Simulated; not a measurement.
# Trial structures of Zn6O: starts and ends

The calculation used DFT PBE, scalar-relativistic, plane waves, PAW. All cells share a 420 eV cutoff and Γ-centred k meshes spaced about 0.3 Å⁻¹ or finer (0.25 for metals, 2π included). No spin polarisation in the final relaxations.

Each guess was relaxed in cell and atoms at zero pressure, within the symmetry of its start. All energies are static (0 K, no zero-point motion). Coordination counts Zn atoms around O (those within 1.25 times the shortest such distance or 1.15 times the sum of covalent radii, 1.27 where that leaves under three).

```
guess                            made from  start group  V start (Å³/atom)  end group  V end (Å³/atom)  coordination at the end  gap on mesh (eV)  E over the lowest end (meV/atom)
    1                            TeF6 type          R-3               13.4        R-3             14.4                      O 6                 0                               100
    2  a cell proposed by chemical analogy         P3m1               13.2       P3m1             14.7                      O 4                 0                                 0
    3  a cell proposed by chemical analogy        P-31c               13.2      P-31c             14.4                      O 6                 0                               100
    4  a cell proposed by chemical analogy        P-3m1               13.2      P-3m1             14.0                      O 6                 0                                13
    5                          random cell       I4/mmm               15.0          ?                ?                        ?                 ?                                 ?
    6                          random cell         R-3m               15.7       R-3m             14.4                      O 2                 0                               132
```

Guess 5 as it starts:

```cif
data_structure
_symmetry_space_group_name_H-M 'P 1'
_symmetry_Int_Tables_number 1
_cell_length_a 5.1993
_cell_length_b 5.1993
_cell_length_c 5.1993
_cell_angle_alpha 104.333
_cell_angle_beta 104.333
_cell_angle_gamma 120.323
_cell_volume 105.24
loop_
_atom_site_label
_atom_site_type_symbol
_atom_site_fract_x
_atom_site_fract_y
_atom_site_fract_z
_atom_site_occupancy
Zn1 Zn 0.75000 0.25000 0.50000 1
Zn2 Zn 0.25000 0.75000 0.50000 1
Zn3 Zn 0.83367 0.83367 0.66733 1
Zn4 Zn 0.16633 0.16633 0.33267 1
Zn5 Zn 0.83367 0.16633 0.00000 1
Zn6 Zn 0.16633 0.83367 0.00000 1
O1 O 0.50000 0.50000 0.00000 1
```

Q: Predict the end of this guess and its energy over the lowest end.

A: It ends in space group I4/mmm (No. 139), with a = 6.916 Å, c = 4.947 Å, 16.9 Å³/atom and no gap; its coordination is O 4. It lies 79 meV/atom over the lowest end, above guess 4 and below guess 3. Counting Zn atoms around O, this end and the lowest (guess 2) both have O 4.

```yaml
crystal:
  lattice:
    - [-3.45822, 3.45822, 2.47367]
    - [3.45822, -3.45822, 2.47367]
    - [3.45822, 3.45822, -2.47367]
  atoms:
    - { symbol: Zn, position: [0.75000, 0.25000, 0.50000] }
    - { symbol: Zn, position: [0.25000, 0.75000, 0.50000] }
    - { symbol: Zn, position: [0.70503, 0.70503, 0.41006] }
    - { symbol: Zn, position: [0.29497, 0.29497, 0.58994] }
    - { symbol: Zn, position: [0.70503, 0.29497, 0.00000] }
    - { symbol: Zn, position: [0.29497, 0.70503, 0.00000] }
    - { symbol: O, position: [0.50000, 0.50000, 0.00000] }
```

Formation energies are uncorrected and refer to the elements' standard structures at the same level (O₂ as a molecule).

Q: Is the lowest end bound against the elements?

A: Yes: its formation energy is −0.29 eV/atom. A negative formation energy is needed for stability but isn't enough: competing phases decide.

The k mesh leaves some 4 meV/atom of noise in the energy of each metallic cell. With atoms moved at random, P3m1 (by 13 meV/atom) fell into a lower structure; P-3m1 came back. Without a clear test, and held by symmetry: I4/mmm, P-31c, R-3 and R-3m. A lower structure may well exist outside this small set. Some candidate types were left out of the draw beforehand, so a known form may be missing.

Coordination number alone does not order these structures. The two fourfold ends lie 79 meV/atom apart, and the sixfold ones range from 13 to 100 meV/atom. The geometry explains much of this: in the I4/mmm end, oxygen sits at the centre of a flat square of zinc, whereas the polar P3m1 cell permits the tetrahedral surroundings familiar from wurtzite ZnO, and probably adopts them. The I4/mmm cell is also the most open, at 16.9 Å³/atom, which suggests that it gives up Zn–Zn bonding as well.

The missing gap follows from the electron count. Oxygen fills its 2p shell with two electrons per atom, leaving most of the zinc 4s electrons in delocalised metallic states.

The negative formation energy mainly reflects strong, polar Zn–O bonding and does not make Zn6O a likely compound. ZnO is the established bulk oxide and zinc metal dissolves very little oxygen, so separation into Zn and ZnO is the probable outcome, though that reaction energy was not computed.

Run times: 12 of the runs behind this (PBE cell relaxation; inputs of 7 to 14 atoms) took 29 s to 3.9 min of wall time each (median 69 s), on one thread of Arm Neoverse V2. Launch command: `dft run input.yaml --threads 1 --pin off --max-ram 2560MiB --backend cpu --events-out ev --progress --plain --runs-dir out`. The hosts were shared with other jobs. The program was a development build.
